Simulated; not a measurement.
Theory: DFT PBE, scalar-relativistic, plane waves, PAW. All cells share a 420 eV cutoff and Γ-centred k meshes spaced about 0.3 Å⁻¹ or finer (0.25 for metals, 2π included). No spin polarisation.

Temperature and zero-point effects are left out.

Two relaxed structures of Sn₃C₂:

1.

```yaml
crystal:
  lattice:
    - [8.07758, 0.00000, 0.00000]
    - [0.00000, 8.07758, 0.00000]
    - [0.00000, 0.00000, 3.37920]
  atoms:
    - { symbol: Sn, position: [0.30827, 0.80827, 0.50000] }
    - { symbol: Sn, position: [0.69173, 0.19173, 0.50000] }
    - { symbol: Sn, position: [0.19173, 0.30827, 0.50000] }
    - { symbol: Sn, position: [0.80827, 0.69173, 0.50000] }
    - { symbol: Sn, position: [0.00000, 0.00000, 0.00000] }
    - { symbol: Sn, position: [0.50000, 0.50000, 0.00000] }
    - { symbol: C, position: [0.05640, 0.44360, 0.00000] }
    - { symbol: C, position: [0.94360, 0.55640, 0.00000] }
    - { symbol: C, position: [0.44360, 0.94360, 0.00000] }
    - { symbol: C, position: [0.55640, 0.05640, 0.00000] }
```

2.

```yaml
crystal:
  lattice:
    - [3.49611, 0.00000, 0.00000]
    - [-1.74806, 3.02772, 0.00000]
    - [0.00000, 0.00000, 9.33854]
  atoms:
    - { symbol: Sn, position: [0.33333, 0.66667, 0.20644] }
    - { symbol: Sn, position: [0.66667, 0.33333, 0.79356] }
    - { symbol: Sn, position: [0.00000, 0.00000, 0.50000] }
    - { symbol: C, position: [0.00000, 0.00000, 0.07211] }
    - { symbol: C, position: [0.00000, 0.00000, 0.92789] }
```

Question: Which is lower in energy, and by how much?

Answer: Cell 2 is lower, by 42 meV/atom. Cell 1 has space group P4/mbm (No. 127), 22.0 Å³/atom and no gap on its mesh; cell 2 has space group P-3m1 (No. 164), 19.8 Å³/atom and no gap. Counting C atoms around Sn (those within 1.25 times the shortest such distance or 1.15 times the sum of covalent radii, 1.27 where that leaves under three; the shortest distance is added where it exceeds 1.18 times the sum of covalent radii; a slash parts the counts of unlike sites), cell 1 has Sn 2/4 from 3.6 Å and cell 2 has Sn 2 from 4.0 Å/3. Cell 1 and cell 2 both hold C–C pairs. The denser one is the lower, and pressure would at first widen the difference. Even the lower one lies +0.72 eV/atom against the reference forms of the elements (uncorrected), so neither is stable at this level. In cell 1, around Sn on a site of symmetry m2m lie 2 C at 2.29 Å, 2 C at 3.30 Å and 6 Sn at 3.38 Å; around Sn on a site of symmetry 4/m lie 10 Sn at 3.38 Å and 4 C at 3.61 Å; around C lie 1 C at 1.29 Å, 2 Sn at 2.29 Å, 2 Sn at 3.30 Å, 2 C at 3.38 Å, 2 Sn at 3.61 Å and 2 C at 3.62 Å. In cell 2, Sn on a site of symmetry 3m has 3 C at 2.38 Å, 3 C at 3.29 Å and 9 Sn at 3.40–3.50 Å; Sn on a site of symmetry -3m is surrounded by 12 Sn at 3.40–3.50 Å and 2 C at 4.00 Å; C has 1 C at 1.35 Å, 3 Sn at 2.38 Å, 3 Sn at 3.29 Å, 6 C at 3.50 Å, 6 C at 3.75 Å, 1 Sn at 4.00 Å and 3 Sn at 4.23 Å. Both come from trial cells of a structure search, whose lowest cell (P-3m1, 24.7 Å³/atom) lies 0.61 eV/atom below the lower of the two.

Cells relaxed within their symmetry can be saddle points. Some candidate types were left out of the draw beforehand, so a known form may be missing.

Time and hardware: 3 of the runs behind this (PBE cell relaxation; inputs of 5 to 15 atoms) took 75 s to 11 min of wall time each, on one thread of Arm Neoverse V2. Launch command: `dft run input.yaml --threads 1 --pin off --max-ram 2560MiB --backend cpu --events-out ev --progress --plain --runs-dir out`. The hosts were shared, and the program was a development build.
